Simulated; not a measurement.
## Is this BeTe structure stable?

The cell was found from a structure generator's guess, not taken from experiment.

All numbers below come from DFT PBE, scalar-relativistic, plane waves, PAW. Settings of the last relaxation (4-atom cell): 420 eV, 8×8×4 k points, Gaussian smearing of 0.02 eV, no spin polarisation.

Space group P4/nmm:1 (No. 129). a = 3.912 Å, b = 3.912 Å, c = 7.426 Å, α = 90.00°, β = 90.00°, γ = 90.00°
```json
{"atom": "Be", "site": "2b", "symmetry": "-4m2", "x": "0.0000", "y": "0.0000", "z": "0.5000"}
{"atom": "Te", "site": "2c", "symmetry": "4mm", "x": "0.5000", "y": "0.0000", "z": "0.7061"}
```

Energies over the elements count from the elements' standard structures at the same level, with no fitted energy shifts.

Task: These tests were run: energy against the elements; phonons on a 2×2×1 q mesh. What do they show?

Result:

```csv
test,result
energy against the elements,−0.267 eV/atom
phonons on a 2×2×1 q mesh,"no imaginary mode on the mesh, but the interpolation dips to 7i cm⁻¹ between its points"
```

It fails none of these tests. Whether a mixture of other phases lies lower isn't tested here.

Weakly bound directions are ill-defined at this level, which has no dispersion term. Spin–orbit coupling, which can matter for Te, is left out. The reference form of Te is held partly by dispersion forces, which this level lacks. The run for the phonons used an 8×8×4 k mesh.

Wall times, where recorded: PBE single point (4 atoms), 1.5 s; PBE cell relaxation (4 atoms), 7.9 s; PBE phonon run, 3.6 min. They ran on one thread of Intel Xeon 6975P-C (Granite Rapids). Launch command: `dft run input.yaml --threads 1 --pin off --max-ram 3072MiB --backend cpu --events-out ev --progress --plain --runs-dir out`. Each time covers all that its run computed. The hosts were shared with other jobs. The program was a development build.
